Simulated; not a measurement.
Below is a relaxed structure of Sc₂AlN₃. The cell was found from a structure generator's guess, not taken from experiment.

Method: DFT PBE, scalar-relativistic, plane waves, PAW. Cutoff 420 eV, Γ-centred mesh, Gaussian smearing, no spin polarisation.

```yaml
crystal:
  lattice:
    - [-1.54114, 2.22946, 4.61338]
    - [1.54114, -2.22946, 4.61338]
    - [1.54114, 2.22946, -4.61338]
  atoms:
    - { symbol: Sc, position: [0.16619, 0.16619, 0.00000] }
    - { symbol: Sc, position: [0.83381, 0.83381, 0.00000] }
    - { symbol: Al, position: [0.50000, 0.50000, 0.00000] }
    - { symbol: N, position: [0.00000, 0.50000, 0.50000] }
    - { symbol: N, position: [0.65564, 0.15564, 0.50000] }
    - { symbol: N, position: [0.34436, 0.84436, 0.50000] }
```

Formation energies are uncorrected and refer to the elements' standard structures at the same level (N₂ as a molecule).

(1) What space group does it have?

(2) How far does it lie from the elements in energy?

(3) Is it a metal?

Answers

(1) Immm (No. 71), with Sc and Al ordered on rock salt sites. Conventional cell: a = 3.082 Å, b = 4.459 Å, c = 9.227 Å. Around Sc lie 6 N at 2.17–2.25 Å, 7 Sc at 3.07–3.12 Å and 5 Al at 3.08–3.11 Å; Al has 6 N at 2.11–2.23 Å, 10 Sc at 3.08–3.11 Å and 2 Al at 3.08 Å; around N on a site of symmetry mmm lie 4 Sc at 2.17 Å and 2 Al at 2.23 Å; N on a site of symmetry mm2 is surrounded by 2 Al at 2.11 Å and 4 Sc at 2.23–2.25 Å.

(2) −1.560 eV/atom.

(3) No, the gap on the 14×14×14 mesh is 0.53 eV.

The last run used a 14×14×14 mesh for its 6-atom cell and Gaussian smearing of 0.02 eV. Kohn–Sham gaps at this level usually fall short of measured ones. A later test with randomly moved atoms came back to the same energy, though modes that don't fit the test's cell weren't probed. Another cell of Sc2AlN3 relaxed alike, in P-3m1, lies 36 meV/atom lower, so this cell isn't the stable form at this level.

Wall time of the runs with 6 atoms in the input, where recorded: PBE single point, 2.5 s; PBE cell relaxation (3 runs), 15 to 63 s each. They ran on one thread of AMD EPYC 9R45 (Zen 5). Launch command: `dft run input.yaml --threads 1 --pin off --max-ram 2560MiB --backend cpu --events-out ev --progress --plain --runs-dir out`. Each time covers all that its run computed. The hosts were shared with other jobs. The program was a development build.
